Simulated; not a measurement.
Theory: DFT PBE, scalar-relativistic, plane waves, PAW. All cells share a 420 eV cutoff and Γ-centred k meshes spaced about 0.3 Å⁻¹ or finer (0.25 for metals, 2π included). No spin polarisation.

A search over trial structures of GeBr4 gave this relaxed cell.

```
Ge Br
1.0
     6.38204   -3.31712    0.00000
     6.38204    3.31712    0.00000
    -3.47165    0.00000    5.73668
Ge Br
1 4
Direct
  0.00010 0.99991 0.00000
  0.92464 0.32513 0.92881
  0.67487 0.07536 0.07119
  0.32033 0.91994 0.32054
  0.08006 0.67966 0.67946
```

Question: Is this structure dynamically stable?

Answer: As far as tested, yes. The phonons at Γ show no imaginary mode. After random moves of the atoms it relaxes back. Other q points weren't tested. Ge is surrounded by 4 Br at 2.31 Å; Br on its first site is surrounded by 1 Ge at 2.31 Å; Br on its second site is surrounded by 1 Ge at 2.31 Å.

Weakly bound directions are ill-defined at this level, which has no dispersion term.

Wall-clock times, where recorded: PBE cell relaxation (5 atoms), 25 s on one thread; PBE phonon run, 4.3 min on 3 threads. They ran on Intel Xeon at 2.7 GHz. Each time covers all that its run computed. The hosts were shared with other jobs. The program was a development build.
